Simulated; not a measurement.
# W2Se2S2 sheet: levels of theory

The task, for W2Se2S2 sheet: compare levels of theory; the runs are relaxing the atoms and single point.

Computed with an electronic-structure code (DFT PBE+D3(BJ), scalar-relativistic, plane waves, PAW, and further levels as typed in the inputs, unless a step's input says otherwise).

## 1. The structure to begin with

Symmetry: P3m1, No. 156, trigonal system. Conventional cell: a = 3.218 Å, b = 3.218 Å, c = 27.575 Å, α = 90.00°, β = 90.00°, γ = 120.00°. Around S (site symmetry 3m) lie 3 W at 2.43 Å. Around W (site symmetry 3m) lie 6 S at 2.43 Å. Around Se (site symmetry 3m) lie 3 W at 2.50 Å. W (site symmetry 3m) has 6 Se at 2.50 Å as nearest neighbours.

Structure file:

```cif
data_structure
_symmetry_space_group_name_H-M 'P3m1'
_symmetry_Int_Tables_number 156
_cell_length_a 3.2175
_cell_length_b 3.2175
_cell_length_c 27.5750
_cell_angle_alpha 90.000
_cell_angle_beta 90.000
_cell_angle_gamma 120.000
_cell_volume 247.22
loop_
_atom_site_label
_atom_site_type_symbol
_atom_site_symmetry_multiplicity
_atom_site_Wyckoff_symbol
_atom_site_fract_x
_atom_site_fract_y
_atom_site_fract_z
_atom_site_occupancy
S1 S 1 a 0.00000 0.00000 0.32638 1
W1 W 1 c 0.66667 0.33333 0.38332 1
S2 S 1 a 0.00000 0.00000 0.44025 1
Se1 Se 1 c 0.66667 0.33333 0.55213 1
W2 W 1 a 0.00000 0.00000 0.61287 1
Se2 Se 1 c 0.66667 0.33333 0.67362 1
```

## 2. Relaxing the atoms: W2Se2S2 sheet, no spin

Contents of input.yaml:

```yaml
crystal:
  lattice:
    - [3.2175, 0.0, 0.0]
    - [-1.60875, 2.7864367367, 0.0]
    - [0.0, 0.0, 27.575]
  atoms:
    - { symbol: S, position: [0.6666666667, 0.3333333333, 0.3263825929] }
    - { symbol: W, position: [0.3333333333, 0.6666666667, 0.383318223] }
    - { symbol: S, position: [0.6666666667, 0.3333333333, 0.4402538531] }
    - { symbol: Se, position: [0.3333333333, 0.6666666667, 0.552130553] }
    - { symbol: W, position: [0.6666666667, 0.3333333333, 0.6128739801] }
    - { symbol: Se, position: [0.3333333333, 0.6666666667, 0.6736174071] }
  periodic: [true, true, false]
scf:
  occupations: { method: gaussian, width: 0.02 }
  n_extra_bands: 6
output:
  forces: true
  stress: false
  write_density: true
  write_potential: true
  elf: true
  volumetric_format: npy
kpoints:
  mp_grid: { grid: [12, 12, 1] }
hamiltonian:
  xc: pbe
  dispersion: d3bj
relax:
  f_tol: 0.005
  max_steps: 100
```

Launch:

```
> dft run input.yaml --threads 8 --pin off --max-ram 32768MiB --backend cpu --events-out ev --progress --plain --runs-dir out
```

The program printed, cut to the lines that bear on the results:

```text
Warning: crystal.periodic: the lattice vector that does not repeat stood 0.000° off the slab's normal, 27.575 Å along it as the deck builds it. The run solves the slab on a vector along the normal, 42.950 Å long, with every atom where it was (on the deck's vector they left 18.00 Å outside [...]
Warning: RAYON_NUM_THREADS=8 ignored (pool sized by the plan → 8); use --threads N
[...]
scf.n_extra_bands = 6 over 36 filled bands (N_el = 72.0): the run solves 42 bands
[...]
Pseudopotentials: kind: paw
Pseudopotential: S, paw, valence charge 6, recommended cutoff 420 eV (normal), S.paw
Pseudopotential: W, paw, valence charge 14, recommended cutoff 420 eV (normal), W.paw
Pseudopotential: Se, paw, valence charge 16, recommended cutoff 420 eV (normal), Se.paw
Functional definition: PBE
[...]
Crystal: 6 atoms, lattice volume = 385.062 Å³
Basis set: ecut = 420 eV, 7655 PW (Γ), exchange–correlation on 48×48×576 points (8 copies of the dense FFT grid, shifted against one another)
Bands: 42, of which v1, the nominal top of the filled ones, is band 36 counted from 1 (35 counted from 0)
Symmetry: 6 space group operations
Space group: P3m1 (ITA 156), of the structure as read, at distance tolerance 7.3e-5 Å
k-points: 19 of 144 (time reversal used)
[...]
SCF iter   1: F=—  HF=-33518.218402 eV  |F-HF|=—  |Δ(HF+E_count)|=         —  Δρ=2.78e-3  dr2=5.94e-2  ethr=1.77e-3  ⟨swp⟩=13.4  Hψ=4797  notcnv=0
[...]
relax step   1: F+E_penalty+E_count = -33518.22902062 eV  Δ(F+E_penalty+E_count) = +0.000e0 eV  max|allowed force component| = 6.694e-1 eV/Å  Δτ_max = 0.0000 Å  (9 SCF iters, dr2 threshold 6.25e-7 eV, accepted)
[...]
relax step   6: F+E_penalty+E_count = -33518.25796525 eV  Δ(F+E_penalty+E_count) = -4.712e-5 eV  max|allowed force component| = 4.297e-3 eV/Å  Δτ_max = 0.0070 Å  (8 SCF iters, accepted)
NSCF: frozen V_eff on 19 k-points
[...]
WARN: The output density's exchange-correlation potential varies sharply where the density is thin. Do not read a vacuum level from v_tot or v_xc, or from such a field of the output density. On a cell that repeats whose density bears no net charge and no dipole along the vacuum's axis use [...]
SCF converged after 8 iterations
Free energy (F): -33518.257965 eV
[...]
E sigma→0 (E₀):  -33518.257965 eV
Fermi energy:    -4.552154 eV
[...]
--- Forces (eV/Å), atoms counted from 1 ---
  atom   1  S      0.00000000     0.00000000     0.00207967
  atom   2  W      0.00000000    -0.00000000    -0.00429708
  atom   3  S     -0.00000000     0.00000000     0.00155785
  atom   4  Se     0.00000000    -0.00000000     0.00046314
  atom   5  W      0.00000000     0.00000000     0.00157917
  atom   6  Se     0.00000000    -0.00000000    -0.00138219
[...]
--- Band table (eV; the first three rows and the last of 19) ---
[...]
--- Relaxed structure (6 steps of the walk, 5 accepted, 0 SCFs on fresh bases) ---
  F+E_penalty+E_count = -33518.25796525 eV   max|allowed force component| = 4.297e-3 eV/Å
  cell:  # Å, volume = 385.0622 Å³
    - [3.217500000013607, 0.0, 0.0]
    - [-1.6087500000068036, 2.7864367366882155, 0.0]
    - [0.0, 0.0, 42.95000000313]
  atoms:
    - { symbol: S, position: [0.6666666666666666, 0.3333333333333332, 0.21089460072719093] }
    - { symbol: W, position: [0.3333333333333333, 0.6666666666666666, 0.24710652406889463] }
    - { symbol: S, position: [0.6666666666666666, 0.3333333333333332, 0.28328269145455703] }
    - { symbol: Se, position: [0.3333333333333333, 0.6666666666666666, 0.3526884116849717] }
    - { symbol: W, position: [0.6666666666666666, 0.3333333333333332, 0.3924784885404159] }
    - { symbol: Se, position: [0.3333333333333333, 0.6666666666666666, 0.43229200745142826] }
```

Run time: 31 s. Hardware: 8 threads of Intel Xeon Platinum 8488C (Sapphire Rapids), shared host; peak memory 1.3 GiB.

Step by step:

| step | E - E(step 1) (eV/cell) | largest force component (eV/Å) |
| --- | --- | --- |
| 1 | 0.0000 | 0.6694 |
| 2 | 0.0091 | 0.7559 |
| 3 | -0.0269 | 0.0493 |
| 4 | -0.0281 | 0.0301 |
| 5 | -0.0289 | 0.0095 |
| 6 | -0.0289 | 0.0043 |

Step 1 is the start. Step 2 was tried and not accepted.

Density in a lattice plane of the grid's cell (edges 3.22 and 42.95 Å, at 0.333 of the third edge), which holds S and W.

Ten even steps from '0' (0.00 e/Å³) to '9' (5.35 e/Å³):
```
000000
000000
000000
000000
000000
000000
000000
000000
000000
000000
000000
000696
010000
000111
010000
000121
000000
000000
000000
000000
```
Columns run along the first of these edges and rows up along the second, over one cell in 6 and 20 even steps from the bottom left corner. Atoms in the plane (fractional): S at (0.67, 0.21), S at (0.67, 0.28), W at (0.67, 0.39).

ELF in the same plane.

Ten even steps from ' ' (0.00) to '@' (0.93):
```
            
            
            
            
            
            
            
            
            
            
**##**..  ..
::--::##==##
######--..--
++  ++@@@@@@
::--::::::::
##  **@@%%@@
        ..  
            
            
            
```
Columns run along the first of these edges and rows up along the second, over one cell in 6 and 20 even steps from the bottom left corner. Atoms in the plane (fractional): S at (0.67, 0.21), S at (0.67, 0.28), W at (0.67, 0.39).

Both are smooth fields of the valence electrons: close to the nuclei they are not physical.

Maxima of ELF outside the ion cores: 0.96 beside S, off the lines to its neighbours, 0.9 Å from S; 0.89 beside Se, off the lines to its neighbours, 1.0 Å from Se; 0.87 on the S–W line, 0.8 Å from S.

## 3. Single point: PBE

It takes the final geometry of step 2.

Contents of input.yaml:

```yaml
crystal:
  lattice:
    - [3.2175, 0.0, 0.0]
    - [-1.60875, 2.7864367367, 0.0]
    - [0.0, 0.0, 42.9500000031]
  atoms:
    - { symbol: S, position: [0.6666666667, 0.3333333333, 0.2108946007] }
    - { symbol: W, position: [0.3333333333, 0.6666666667, 0.2471065241] }
    - { symbol: S, position: [0.6666666667, 0.3333333333, 0.2832826915] }
    - { symbol: Se, position: [0.3333333333, 0.6666666667, 0.3526884117] }
    - { symbol: W, position: [0.6666666667, 0.3333333333, 0.3924784885] }
    - { symbol: Se, position: [0.3333333333, 0.6666666667, 0.4322920075] }
  periodic: [true, true, false]
scf:
  occupations: { method: gaussian, width: 0.01 }
  n_extra_bands: 8
output:
  eigenvalues: true
  eigenstates:
    kpoints:
      - [0.0, 0.0, 0.0]
      - [0.016667, 0.016667, 0.0]
      - [0.033333, 0.033333, 0.0]
      - [0.05, 0.05, 0.0]
      - [0.066667, 0.066667, 0.0]
      - [0.1, 0.1, 0.0]
      - [0.133333, 0.133333, 0.0]
      - [0.166667, 0.166667, 0.0]
      - [0.2, 0.2, 0.0]
      - [0.233333, 0.233333, 0.0]
      - [0.25, 0.25, 0.0]
      - [0.266667, 0.266667, 0.0]
      - [0.283333, 0.283333, 0.0]
      - [0.3, 0.3, 0.0]
      - [0.316667, 0.316667, 0.0]
      - [0.333333, 0.333333, 0.0]
      - [0.35, 0.35, 0.0]
      - [0.366667, 0.366667, 0.0]
      - [0.383333, 0.383333, 0.0]
      - [0.4, 0.4, 0.0]
      - [0.025, 0.0, 0.0]
      - [0.05, 0.0, 0.0]
      - [0.075, 0.0, 0.0]
      - [0.1, 0.0, 0.0]
      - [0.5, 0.0, 0.0]
    top_band: c8
    e_range: [-2.5, 3]
kpoints:
  mp_grid: { grid: [12, 12, 1] }
hamiltonian:
  xc: pbe
```

Launch:

```
> dft run input.yaml --threads 8 --pin off --max-ram 32768MiB --backend cpu --events-out ev --progress --plain --runs-dir out
```

The program printed, cut to the lines that bear on the results:

```text
Warning: RAYON_NUM_THREADS=8 ignored (pool sized by the plan → 8); use --threads N
scf.n_extra_bands = 8 over 36 filled bands (N_el = 72.0): the run solves 44 bands
[...]
[... 5 set-up lines as earlier in the session ...]
[...]
Crystal: 6 atoms, lattice volume = 385.062 Å³
Basis set: ecut = 420 eV, 7655 PW (Γ)
Bands: 44, of which v1, the nominal top of the filled ones, is band 36 counted from 1 (35 counted from 0)
[... 2 set-up lines as earlier in the session ...]
k-points: 19 of 144 (time reversal used)
[...]
SCF iter   1: F=—  HF=-33515.925467 eV  |F-HF|=—  |Δ(HF+E_count)|=         —  Δρ=2.81e-3  dr2=7.35e-2  ethr=1.77e-3  ⟨swp⟩=14.5  Hψ=5370  notcnv=0
[...]
SCF iter  10: F=-33515.934600 eV  HF=-33515.934600 eV  |F-HF|=2.67e-8  |Δ(HF+E_count)|=   8.93e-8  Δρ=2.33e-6  dr2=2.70e-8  ethr=1.39e-10  ⟨swp⟩=12.6  Hψ=3566  notcnv=0
[...]
NSCF: frozen V_eff on 25 k-points
SCF converged after 10 iterations
Free energy (F): -33515.934600 eV
[...]
E sigma→0 (E₀):  -33515.934600 eV
Fermi energy:    -4.552636 eV
[...]
--- Band table (eV; the first three rows and the last of 19) ---
[...]
```

It took 12 s on 8 threads of Intel Xeon Platinum 8488C (Sapphire Rapids), shared host; peak memory 1.2 GiB.

## 4. Single point: PBE with spin-orbit coupling

It takes the final geometry of step 2.

Edit input.yaml of step 3 so:

```diff
@@ -51 +51,5 @@
   xc: pbe
+  pseudopotentials: { kind: paw_fr }
+magnetization:
+  noncollinear: true
+  spin_orbit: true
```

Launch:

```
> dft run input.yaml --threads 8 --pin off --max-ram 32768MiB --backend cpu --events-out ev --progress --plain --runs-dir out
```

The program printed, cut to the lines that bear on the results:

```text
Warning: RAYON_NUM_THREADS=8 ignored (pool sized by the plan → 8); use --threads N
scf.n_extra_bands = 8 over 72 filled bands (N_el = 72.0): the run solves 80 bands
[...]
Pseudopotentials: kind: paw_fr
Pseudopotential: S, paw_fr, valence charge 6, recommended cutoff 420 eV (normal), S.paw#standard-fr
Pseudopotential: W, paw_fr, valence charge 14, recommended cutoff 420 eV (normal), W.paw#standard-fr
Pseudopotential: Se, paw_fr, valence charge 16, recommended cutoff 420 eV (normal), Se.paw#standard-fr
[... 1 set-up line as earlier in the session ...]
[...]
non-collinear run that drives no moment, with spin-orbit: no starting moment large enough to seed its density (crystal.atoms[].spin), no starting occupations that ask for one, no magnetisation constraint and no magnetic field, so the semilocal B_xc is pinned to zero
Crystal: 6 atoms, lattice volume = 385.062 Å³
Basis set: ecut = 420 eV, 7655 PW (Γ)
[...]
SCF iter  12: F=-33565.469791 eV  HF=-33565.469791 eV  |F-HF|=2.08e-8  |Δ(HF+E_count)|=   1.63e-7  Δρ=2.69e-6  dr2=3.79e-8  dr2_m=0.00e0 (ungated)  ethr=1.39e-10  |M|=0.00e0 ∫|m|=0.00e0 μB  |m|>n=0.0e0 m-floor=0.0e0 τ_xc=0.0e0  ⟨swp⟩=17.3  Hψ=7579  notcnv=0
[...]
NSCF: frozen V_eff on 25 k-points
SCF converged after 12 iterations
Magnetization: |M| = 0.0000 μB,  M = (+0.0000, +0.0000, +0.0000) μB
Absolute magnetization: 0.0000 μB (∫|m|)
  site 0: m = (+0.0000, +0.0000, +0.0000) μB, |m| = 0.0000 μB  (R = 1.00 Å)
  site 1: m = (+0.0000, +0.0000, +0.0000) μB, |m| = 0.0000 μB  (R = 1.00 Å)
  site 2: m = (+0.0000, +0.0000, +0.0000) μB, |m| = 0.0000 μB  (R = 1.00 Å)
  site 3: m = (+0.0000, +0.0000, +0.0000) μB, |m| = 0.0000 μB  (R = 1.04 Å)
  site 4: m = (+0.0000, +0.0000, +0.0000) μB, |m| = 0.0000 μB  (R = 1.04 Å)
  site 5: m = (+0.0000, +0.0000, +0.0000) μB, |m| = 0.0000 μB  (R = 1.04 Å)
Free energy (F): -33565.469791 eV
[...]
E sigma→0 (E₀):  -33565.469791 eV
Fermi energy:    -4.455147 eV
[...]
--- Band table (eV; the first three rows and the last of 19) ---
[...]
```

Run time: 69 s. Hardware: 8 threads of Intel Xeon Platinum 8488C (Sapphire Rapids), shared host; peak memory 4.6 GiB.

## 5. Single point: HSE06 with spin-orbit coupling, mesh 6×6×1

It takes the final geometry of step 2.

Edit input.yaml of step 4 so:

```diff
@@ -47,6 +47,10 @@
     e_range: [-2.5, 3]
+  write_density: true
+  write_potential: true
+  elf: true
+  volumetric_format: npy
 kpoints:
-  mp_grid: { grid: [12, 12, 1] }
+  mp_grid: { grid: [6, 6, 1] }
 hamiltonian:
-  xc: pbe
+  xc: hse06
   pseudopotentials: { kind: paw_fr }
```

Launch:

```
> dft run input.yaml --threads 8 --pin off --max-ram 32768MiB --backend cpu --events-out ev --progress --plain --runs-dir out
```

The program printed, cut to the lines that bear on the results:

```text
Warning: RAYON_NUM_THREADS=8 ignored (pool sized by the plan → 8); use --threads N
scf.n_extra_bands = 8 over 72 filled bands (N_el = 72.0): the run solves 80 bands
[...]
[... 4 set-up lines as earlier in the session ...]
Functional definition: HSE06
[...]
non-collinear run that drives no moment, with spin-orbit: no starting moment large enough to seed its density (crystal.atoms[].spin), no starting occupations that ask for one, no magnetisation constraint and no magnetic field, so the semilocal B_xc is pinned to zero
Crystal: 6 atoms, lattice volume = 385.062 Å³
Basis set: ecut = 420 eV, 7655 PW (Γ)
Bands: 80, of which v1, the nominal top of the filled ones, is band 72 counted from 1 (71 counted from 0)
[...]
NSCF: frozen V_eff on 25 k-points
WARN: The output density's exchange-correlation potential varies sharply where the density is thin. Do not read a vacuum level from v_tot or v_xc, or from such a field of the output density. On a cell that repeats whose density bears no net charge and no dipole along the vacuum's axis use [...]
hybrid SCF converged: 2 outer / 13 inner (+11 warm-up), last move |dexx| = 7.18e-6 eV, tail = 2.38e-7 eV
Magnetization: |M| = 0.0000 μB,  M = (+0.0000, +0.0000, +0.0000) μB
Absolute magnetization: 0.0000 μB (∫|m|)
  site 0: m = (+0.0000, +0.0000, +0.0000) μB, |m| = 0.0000 μB  (R = 1.00 Å)
  site 1: m = (+0.0000, +0.0000, +0.0000) μB, |m| = 0.0000 μB  (R = 1.00 Å)
  site 2: m = (+0.0000, +0.0000, +0.0000) μB, |m| = 0.0000 μB  (R = 1.00 Å)
  site 3: m = (+0.0000, +0.0000, +0.0000) μB, |m| = 0.0000 μB  (R = 1.04 Å)
  site 4: m = (+0.0000, +0.0000, +0.0000) μB, |m| = 0.0000 μB  (R = 1.04 Å)
  site 5: m = (+0.0000, +0.0000, +0.0000) μB, |m| = 0.0000 μB  (R = 1.04 Å)
Free energy (F): -33532.378647 eV
Frozen-core exchange: fock
[...]
E sigma→0 (E₀):  -33532.378647 eV
Fermi energy:    -4.588565 eV
[...]
--- Band table (eV; the first three rows and the last of 7) ---
[...]
  the weakly bound empty levels are not read free of the cell's end (exact_exchange)
```

It took 32 min on 8 threads of Intel Xeon Platinum 8488C (Sapphire Rapids), shared host; peak memory 18 GiB.

Density in a lattice plane of the grid's cell (edges 3.22 and 42.95 Å, at 0.333 of the third edge), which holds S and W.

Ten even steps from ' ' (0.00 e/Å³) to '@' (5.31 e/Å³):
```
            
            
            
            
            
            
            
            
            
            
            
      **@@**
  ..        
      ......
  ..        
      ..::..
            
            
            
            
```
Columns run along the first of these edges and rows up along the second, over one cell in 6 and 20 even steps from the bottom left corner. Atoms in the plane (fractional): S at (0.67, 0.21), S at (0.67, 0.28), W at (0.67, 0.39).

ELF in the same plane.

Ten even steps from ' ' (0.00) to '@' (0.94):
```
            
            
            
            
            
            
            
            
            
            
**##**..  ..
::==::##==##
####**--..--
++  ++@@@@@@
::--::::::::
**  **@@%%@@
        ..  
            
            
            
```
Columns run along the first of these edges and rows up along the second, over one cell in 6 and 20 even steps from the bottom left corner. Atoms in the plane (fractional): S at (0.67, 0.21), S at (0.67, 0.28), W at (0.67, 0.39).

Both are smooth fields of the valence electrons: close to the nuclei they are not physical.

The highest ELF values outside the cores: 0.96 beside S, off the lines to its neighbours, 0.9 Å from S; 0.90 beside Se, off the lines to its neighbours, 1.0 Å from Se; 0.88 on the S–W line, 0.8 Å from S.

## 6. Results

| step | level | k mesh | energy (eV) | gap on the mesh (eV) | time |
| --- | --- | --- | --- | --- | --- |
| 2 | PBE+D3(BJ) | 12×12×1 | -33518.258 | 0.98 | 31 s |
| 3 | PBE | 12×12×1 | -33515.935 | 0.98 | 12 s |
| 4 | PBE with spin-orbit coupling | 12×12×1 | -33565.470 | 0.73 | 69 s |
| 5 | HSE06 with spin-orbit coupling | 6×6×1 | -33532.379 | 1.10 | 32 min |

Totals of different systems or levels have different zeros; only balanced differences at one level mean anything.

**Reading.** The rows set the runs side by side; convergence of the settings was not tested in this session.
